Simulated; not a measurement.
# Structure relaxation of Ti3P

These are results of DFT PBE, scalar-relativistic, plane waves, PAW, not measurements. Cutoff 420 eV, Γ-centred k mesh, Gaussian smearing, no spin polarisation in the final step.

Ti3P was placed on the AlF3 structure type (R-3c, No. 167), with P in place of Al, Ti in place of F, at a guessed volume.

```xyz
8
Lattice="2.8361 1.6374 4.7728 -2.8361 1.6374 4.7728 0.0000 -3.2748 4.7728" Properties=species:S:1:pos:R:3 pbc="T T T"
Ti   -0.4112   -1.6374    5.9660
Ti    1.6237    0.4626    5.9660
Ti   -1.2124    1.1748    5.9660
Ti    0.4112    1.6374    8.3524
Ti   -1.6237   -0.4626    8.3524
Ti    1.2124   -1.1748    8.3524
P     0.0000    0.0000    7.1592
P     0.0000    0.0000    0.0000
```

Cell and atoms relax at zero pressure; the relaxation can't lower the symmetry of the start. After a coarse first stage the cell is made exact in the group found at 0.06 Å.

Formation energies are uncorrected and refer to the elements' standard structures at the same level.

(1) Which crystal results?

(2) What are its volume, energy, density and gap?

## Answers

(1) It keeps R-3c (No. 167), but not the shape of the type it started on. Conventional cell: a = 5.514 Å, c = 16.178 Å. Ti has 2 P at 2.34 Å; around P lie 6 Ti at 2.34 Å.

```xyz
8
Lattice="2.7572 1.5919 5.3925 -2.7572 1.5919 5.3925 0.0000 -3.1838 5.3925" Properties=species:S:1:pos:R:3 pbc="T T T"
Ti   -1.0676   -1.5919    6.7407
Ti    1.9124   -0.1286    6.7407
Ti   -0.8448    1.7205    6.7407
Ti    1.0676    1.5919    9.4369
Ti   -1.9124    0.1286    9.4369
Ti    0.8448   -1.7205    9.4369
P     0.0000    0.0000    8.0888
P     0.0000    0.0000    0.0000
```

(2) The volume per atom is 17.75 Å³. The density is 4.08 g/cm³ and the energy over the elements is -0.42 eV/atom. The gap on the 12×12×12 mesh is 0 eV (a metal).

The final run used a 12×12×12 mesh on its 8-atom cell and 0.10 eV smearing. For metals, differences of a few meV/atom aren't resolved. A structure relaxed within its symmetry needn't be a true minimum.

Cost: 3 runs of about 6.8 core-minutes in all, on Intel Xeon Platinum 8488C (Sapphire Rapids) (shared hosts).